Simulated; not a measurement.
Hcp Zn (0001), 4 layers, DFT, PBE, PAW with the program's default frozen-core files, scalar-relativistic, on 1 thread of Intel(R) Xeon(R) Platinum 8375C CPU @ 2.90GHz (Ice Lake) (shared host).

Command: `dft run input.yaml --threads 1 --pin off --max-ram 3584MiB --backend cpu --events-out ev --progress --plain --runs-dir out`

```yaml
crystal:
  lattice:
    - [2.6356265421, 0.0, 0.0]
    - [-1.317813271, 2.2825195404, 0.0]
    - [0.0, 0.0, 23.6388]
  atoms:
    - { symbol: Ga, position: [0.8333333333, 0.1666666667, 0.3447969002] }
    - { symbol: Zn, position: [0.1666666667, 0.8333333333, 0.4498657614] }
    - { symbol: Zn, position: [0.8333333333, 0.1666666667, 0.5501342389] }
    - { symbol: Zn, position: [0.1666666667, 0.8333333333, 0.6552030995] }
kpoints:
  mp_grid: { grid: [16, 16, 1] }
scf:
  occupations: { method: fermi_dirac, width: 0.08 }
hamiltonian:
  xc: pbe
  pseudopotentials: { kind: paw }
output:
  forces: true
  stress: true
  eigenvalues: true
efield:
  axis: 3
  amplitude: 0
  dipole_correction: true
```

Task: How large is the problem that the program sets up?

Result: 30 irreducible k-points, 2845 plane waves at Γ, 30 bands.

Task: About how long does it take?

Result: 10 s of wall time for 8 SCF iterations. Times on shared machines scatter by tens of per cent.
